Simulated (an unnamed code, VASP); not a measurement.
## Te2Mo: VASP beside the unnamed code

```
Mo Te
1.0
     3.50438    0.00000    0.00000
    -1.75219    3.03488    0.00000
     0.00000    0.00000   24.76697
Mo Te
2 4
Direct
  0.00000 0.00000 0.25505
  0.33333 0.66667 0.55841
  0.33333 0.66667 0.32840
  0.33333 0.66667 0.18169
  0.66667 0.33333 0.63177
  0.66667 0.33333 0.48506
```

Alike in both runs: task single point; functional PBE; dispersion D3(BJ); k mesh 9 × 9 × 1; occupations gaussian, width 0.05 eV; no spin polarisation.

```csv
,VASP,unnamed code
version,VASP 6.6.1,unnamed code
potentials or method,"VASP PAW PBE potentials, release 64 (Mo_sv, Te)","scalar-relativistic, plane waves, PAW"
plane-wave cutoff (eV),520,420
valence electrons in the cell,52,92
```

|  | VASP | unnamed code | unnamed code less VASP |
| --- | --- | --- | --- |
| gap on the k mesh at the Fermi level (eV) | 1.15 | 1.15 | -0.004 |
| least direct gap on the mesh (eV) | 1.16 | 1.16 | 0.000 |
| rms of the force components (eV/Å) | 0.045 | 0.041 | -0.0040 |

The functional is the same, so the differences come from potentials, cutoffs and numerics. The two sets of potentials don't hold the same shells in valence.

Caveats: spin-orbit coupling is left out, which moves the levels of the heavy elements.

Run times:

|  | VASP | unnamed code |
| --- | --- | --- |
| wall time | not given | 18 s |
| run on | 1 core | 1 thread |
| processor | AMD EPYC 9R45 (Zen 5) | Arm Neoverse V2 |
| launch command | `mpirun -np 1 vasp_std > vasp.out` | `dft run input.yaml --threads 1 --pin off --max-ram 3072MiB --backend cpu --events-out ev --progress --plain --runs-dir out` |

Each time is that of a single run on a shared host, so it is rough. A run may also have computed things that aren't shown. The unnamed code was a development build.
